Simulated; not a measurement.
Relaxing Cs3Bi in the D03 type

First guess:

```yaml
crystal:
  lattice:
    - [0.00000, 4.05633, 4.05633]
    - [4.05633, 0.00000, 4.05633]
    - [4.05633, 4.05633, 0.00000]
  atoms:
    - { symbol: Bi, position: [0.00000, 0.00000, 0.00000] }
    - { symbol: Cs, position: [0.50000, 0.50000, 0.50000] }
    - { symbol: Cs, position: [0.25000, 0.25000, 0.25000] }
    - { symbol: Cs, position: [0.75000, 0.75000, 0.75000] }
```

These are results of DFT, PBE, PAW with the program's default frozen-core files, scalar-relativistic, not measurements.

Cell and atoms relax within the symmetry of the start on a 7×7×7 k mesh with 0.08 eV Fermi–Dirac smearing.

The start is built from a prototype, known or not as a phase of this compound; the cutoff is 420 eV.

No spin–orbit coupling, which matters for the heavy atoms here.

What is the pressure of the first guess?

12.25 GPa.

What does it relax to?

a = 9.507 Å, b = 9.507 Å, c = 9.507 Å, α = 90.00°, β = 90.00°, γ = 90.00° (conventional cell), 53.71 Å³ per atom:
Space group Fm-3m (No. 225). a = 9.507 Å, b = 9.507 Å, c = 9.507 Å, α = 90.00°, β = 90.00°, γ = 90.00°
```csv
atom,site,symmetry,x,y,z
Bi,4a,m-3m,0.0000,0.0000,0.0000
Cs,4b,m-3m,0.5000,0.0000,0.0000
Cs,8c,-43m,0.2500,0.7500,0.7500
```

How much energy does the relaxation release?

493 meV/atom.

Timing: the run behind this (4 atoms in its input) took 63 s of wall time on one thread (processor not recorded). The command was `dft run input.yaml --threads 1 --pin off --max-ram 3072MiB --backend cpu --events-out ev --progress --plain --runs-dir out`. The program was a development build.
